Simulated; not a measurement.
Theory: DFT PBE, scalar-relativistic, plane waves, PAW. Settings: cutoff 420 eV, Γ-centred meshes spaced at most about 0.3 Å⁻¹, and about 0.25 Å⁻¹ or finer for metals (2π included), Gaussian smearing. No spin polarisation.

Each guess is relaxed in cell and atoms at zero pressure, on a coarse mesh first where it starts far from rest and then on a converged one. The steps can't lower the symmetry of the start, but it can rise. Energies are static (0 K, no zero-point motion).

Two unrelaxed guesses for Ge₅Pt:

A.

```cif
data_structure
_symmetry_space_group_name_H-M 'P6/mmm'
_symmetry_Int_Tables_number 191
_cell_length_a 6.6896
_cell_length_b 6.6896
_cell_length_c 6.1238
_cell_angle_alpha 90.000
_cell_angle_beta 90.000
_cell_angle_gamma 120.000
_cell_volume 237.33
loop_
_atom_site_label
_atom_site_type_symbol
_atom_site_symmetry_multiplicity
_atom_site_Wyckoff_symbol
_atom_site_fract_x
_atom_site_fract_y
_atom_site_fract_z
_atom_site_occupancy
Ge1 Ge 4 h 0.33333 0.66667 0.25545 1
Ge2 Ge 1 a 0.00000 0.00000 0.00000 1
Pt1 Pt 1 b 0.00000 0.00000 0.50000 1
```

B.

```cif
data_structure
_symmetry_space_group_name_H-M 'F-43m'
_symmetry_Int_Tables_number 216
_cell_length_a 7.5820
_cell_length_b 7.5820
_cell_length_c 7.5820
_cell_angle_alpha 90.000
_cell_angle_beta 90.000
_cell_angle_gamma 90.000
_cell_volume 435.86
loop_
_atom_site_label
_atom_site_type_symbol
_atom_site_symmetry_multiplicity
_atom_site_Wyckoff_symbol
_atom_site_fract_x
_atom_site_fract_y
_atom_site_fract_z
_atom_site_occupancy
Ge1 Ge 16 e 0.62500 0.12500 0.87500 1
Ge2 Ge 4 d 0.25000 0.25000 0.75000 1
Pt1 Pt 4 a 0.00000 0.00000 0.00000 1
```

Problem. Do they relax into the same structure? If not, which is lower?

Solution. No. A ends lower, by 208 meV/atom. A: P6/mmm at 39.6 Å³/atom → P6/mmm at 18.5 Å³/atom; B: F-43m at 18.2 Å³/atom → F-43m at 19.3 Å³/atom. Counting Ge atoms around Pt (those within 1.25 times the shortest such distance or 1.15 times the sum of covalent radii, 1.27 where that leaves under three; the shortest distance is added where it exceeds 1.18 times the sum of covalent radii), the end of A has Pt 14 and the end of B has Pt 16 from 3.2 Å. End of A. Conventional cell: a = 4.690 Å, c = 5.820 Å. Around Ge on a site of symmetry 3m lie 4 Ge at 2.71 Å, 3 Pt at 3.03 Å and 4 Ge at 3.11–3.12 Å; around Ge on a site of symmetry 6/mmm lie 2 Pt at 2.91 Å and 12 Ge at 3.12 Å; around Pt lie 14 Ge at 2.91–3.03 Å. End of B. Conventional cell: a = 7.743 Å. Ge on a site of symmetry 3m has 6 Ge at 2.74 Å, 3 Pt at 3.21 Å and 3 Ge at 3.21 Å; Ge on a site of symmetry -43m has 12 Ge at 3.21 Å and 4 Pt at 3.35 Å; Pt has 16 Ge at 3.21–3.35 Å.

Ends held by symmetry can be saddle points. Neither end is the lowest form computed: that has space group P-3m1 (No. 164) and lies 0.39 eV/atom below the better end. Even the lowest of the cells shown lies +0.27 eV/atom against the elements. Spin–orbit coupling, which can matter for Pt, is left out. Some candidate types were left out of the draw beforehand, so a known form may be missing.
